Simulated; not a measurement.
**SiGeHF (chair-type functionalised monolayer) from LDA to hybrids**

All numbers come from a plane-wave code. These are computed values for a non-magnetic cell that may be hypothetical; none is a measurement.

SiGeHF (chair-type functionalised monolayer), relaxed with r2SCAN. The sheet's in-plane cell has a = 4.000 Å, b = 4.000 Å (γ = 120.0°), and its outermost atoms lie 3.90 Å apart along the normal. Around Si lie 1 H at 1.50 Å and 3 Ge at 2.40 Å; around Ge lie 1 F at 1.74 Å and 3 Si at 2.40 Å; around H lie 1 Si at 1.50 Å; around F lie 1 Ge at 1.74 Å.

```xyz
4
Lattice="4.0001 0.0000 0.0000 -2.0001 3.4642 0.0000 0.0000 0.0000 31.3048" Properties=species:S:1:pos:R:3 pbc="T T F"
Si    0.0000    2.3095   10.3420
Ge    2.0001    1.1547    9.6789
H     0.0000    2.3095   11.8377
F     2.0001    1.1547    7.9417
```
Two periodic directions, a and b.

Gaps on the r2SCAN cell, each the least over its mesh and the special points:

| level | k mesh | gap (eV) | kind | edges | least direct gap (eV) | rough cost |
| --- | --- | --- | --- | --- | --- | --- |
| LDA | 12×12×1 | 1.23 | direct | Γ | 1.23 | 25 core-seconds |
| PBE | 12×12×1 | 1.34 | direct | Γ | 1.34 | 30 core-seconds |
| PBE+SOC | 12×12×1 | 1.29 | direct | Γ | 1.29 | 2.4 core-minutes |
| r2SCAN | 12×12×1 | 1.61 | direct | Γ | 1.61 | 60 core-seconds |
| HSE06 | 6×6×1 | 2.13 | direct | Γ | 2.13 | 14 core-minutes |
| HSE06+SOC | 6×6×1 | 2.08 | direct | Γ | 2.08 | 50 core-minutes |
| PBE0 | 6×6×1 | 2.78 | direct | Γ | 2.78 | 13 core-minutes |
| LC-ωPBE | 6×6×1 alone | 6.70 | direct | Γ | 6.70 | 21 core-minutes |
| Hartree-Fock | 6×6×1 | 7.54 | direct | Γ | 7.54 | 21 core-minutes |

PBE: smearing of 0.02 eV; the others have fixed occupations.
Wave cutoffs: 420 eV, 500 eV (r2SCAN).
A mesh marked alone had no extra points solved.
Costs come from shared machines and give only the order; PBE's includes the band path. The runs had 4 threads of Arm Neoverse V1, with other jobs on the host.

HSE06 gives a direct gap of 2.13 eV at Γ. Spin-orbit coupling changes the PBE gap by -0.048 eV, to 1.29 eV. Spin-orbit coupling changes the HSE06 gap by -0.055 eV, to 2.08 eV.

r2SCAN covers 34 % of the step from PBE to HSE06, while HSE06 needs about 13 times r2SCAN's rough cost (on a coarser mesh). For gaps to 0.1 eV, spin-orbit coupling (up to 0.05 eV here) is at the margin. Among these functionals the gap stays direct.

Only the levels marked +SOC include spin-orbit coupling.

For some runs the program warns that the potential is rough where the density is thin, which bears on empty states near the vacuum.
